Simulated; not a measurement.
Level of theory: DFT PBE, scalar-relativistic, plane waves, PAW. All cells share a 420 eV cutoff and Γ-centred k meshes spaced at most about 0.3 Å⁻¹ (about 0.25 or finer for metals, 2π included). No spin polarisation.

These are static total energies at zero pressure.

Compare these two cells of Si2P3, each relaxed at this level.

A.

Space group P-3m1 (No. 164). a = 3.517 Å, b = 3.517 Å, c = 22.422 Å, α = 90.00°, β = 90.00°, γ = 120.00°
| atom | site | symmetry | x | y | z |
| --- | --- | --- | --- | --- | --- |
| Si | 2d | 3m. | 0.6667 | 0.3333 | 0.8738 |
| Si | 2d | 3m. | 0.3333 | 0.6667 | 0.0215 |
| P | 2d | 3m. | 0.6667 | 0.3333 | 0.6425 |
| P | 2d | 3m. | 0.3333 | 0.6667 | 0.5891 |
| P | 2c | 3m. | 0.0000 | 0.0000 | 0.8283 |

B.

Space group R-3m:H (No. 166). a = 3.591 Å, b = 3.591 Å, c = 52.270 Å, α = 90.00°, β = 90.00°, γ = 120.00°
```csv
atom,site,symmetry,x,y,z
Si,6c,3m,0.0000,0.0000,0.7239
Si,6c,3m,0.0000,0.0000,0.8772
P,6c,3m,0.6667,0.3333,0.7050
P,6c,3m,0.6667,0.3333,0.8539
P,6c,3m,0.0000,0.0000,0.7669
```

Task: Which is lower in energy, and by how much?

Result: B is lower, by 116 meV/atom. A has space group P-3m1 (No. 164), 24.0 Å³/atom and a gap of 0.15 eV on its mesh; B has space group R-3m (No. 166), 19.5 Å³/atom and no gap. Counting P atoms around Si (those within 1.25 times the shortest such distance or 1.15 times the sum of covalent radii; a plus sign parts nearer from farther groups; the shortest distance is added where it is long for a bond; a slash parts the counts of unlike sites), A has Si 3/3+3 from 3.9 Å and B has Si 4/6. A holds Si–Si nets (shortest 2.25 Å) and P–P nets (shortest 2.36 Å); B holds P–P pairs (shortest 2.15 Å). In A, Si on its first site is surrounded by 3 P at 2.27 Å and 1 Si at 2.35 Å; Si on its second site is surrounded by 4 Si at 2.25–2.35 Å; P on its first site has 3 P at 2.36 Å; 2 more sites not described. In B, around Si on its first site lie 4 P at 2.25–2.30 Å; Si on its second site is surrounded by 6 P at 2.38–2.41 Å; P on its first site has 3 Si at 2.30 Å; 2 more sites not described. Origin: A, invented; B, invented, then shaken at random and relaxed again. The lowest form computed isn't among them: it has space group P-3m1 (No. 164), 24.2 Å³/atom and lies 22 meV/atom below the best shown.

Weakly bound directions are ill-defined at this level, which has no dispersion term (P-3m1, R-3m), and this can change margins and order among such cells. Kohn–Sham gaps at this level usually fall short of measured ones. Cells relaxed within their symmetry can be saddle points. Some candidate types were left out of the draw beforehand, so a known form may be missing.
